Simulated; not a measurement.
CdC3: from a trial structure to a relaxed crystal

Method: DFT PBE, scalar-relativistic, plane waves, PAW. Cutoff 420 eV, Γ-centred k mesh, Gaussian smearing, no spin polarisation in the final step.

The start puts CdC3 on the Na3As structure type (P6_3/mmc, No. 194), with Cd in place of As, C in place of Na, at a guessed volume.

```yaml
crystal:
  lattice:
    - [4.14533, 0.00000, 0.00000]
    - [-2.07266, 3.58996, 0.00000]
    - [0.00000, 0.00000, 7.24199]
  atoms:
    - { symbol: Cd, position: [0.33333, 0.66667, 0.25000] }
    - { symbol: Cd, position: [0.66667, 0.33333, 0.75000] }
    - { symbol: C, position: [0.00000, 0.00000, 0.25000] }
    - { symbol: C, position: [0.00000, 0.00000, 0.75000] }
    - { symbol: C, position: [0.33333, 0.66667, 0.58330] }
    - { symbol: C, position: [0.66667, 0.33333, 0.08330] }
    - { symbol: C, position: [0.33333, 0.66667, 0.91670] }
    - { symbol: C, position: [0.66667, 0.33333, 0.41670] }
```

Steps on the 6×6×4 mesh (8 atoms). 11 of 17 steps are shown, and the free energy counts from the last. Trial steps that were taken back and renewals of the plane-wave basis can be among the rows.

```csv
step,ΔF (meV/atom),V (Å³/atom),P (GPa),largest force component (eV/Å)
1,1148.2,13.47,-11.52,1.127
2,960.3,11.62,0.60,2.486
4,799.5,9.75,61.89,10.788
5,461.7,11.03,9.99,3.502
7,234.3,12.18,12.85,4.044
8,121.1,12.95,1.60,1.566
10,23.9,12.86,3.30,0.103
11,20.5,13.25,0.19,0.167
14,5.3,13.32,1.23,0.035
16,1.7,13.94,-0.06,0.023
17,0.0,13.94,0.09,0.025
```

A final relaxation ran on a 12×12×8 mesh. The relaxed crystal, P6_3/mmc (No. 194):

```cif
data_structure
_symmetry_space_group_name_H-M 'P6_3/mmc'
_symmetry_Int_Tables_number 194
_cell_length_a 4.8706
_cell_length_b 4.8706
_cell_length_c 5.4520
_cell_angle_alpha 90.000
_cell_angle_beta 90.000
_cell_angle_gamma 120.000
_cell_volume 112.01
loop_
_atom_site_label
_atom_site_type_symbol
_atom_site_symmetry_multiplicity
_atom_site_Wyckoff_symbol
_atom_site_fract_x
_atom_site_fract_y
_atom_site_fract_z
_atom_site_occupancy
Cd1 Cd 2 c 0.33333 0.66667 0.25000 1
C1 C 2 b 0.00000 0.00000 0.25000 1
C2 C 4 f 0.33333 0.66667 0.63484 1
```

```json
{
 "Volume per atom": "14.00 Å³",
 "Density": "4.40 g/cm³",
 "Energy over the elements": "2.55 eV/atom",
 "Gap on the 12×12×8 mesh": "0 eV (a metal)"
}
```

Energies over the elements count from the elements' standard structures at the same level, with no empirical corrections.

The final run used a 12×12×8 mesh on its 8-atom cell and 0.10 eV smearing. For metals, differences of a few meV/atom aren't resolved.

A structure relaxed within its symmetry needn't be a true minimum.

Cost: 3 runs of about 4.3 core-minutes in all, on Arm Neoverse V1 (shared hosts).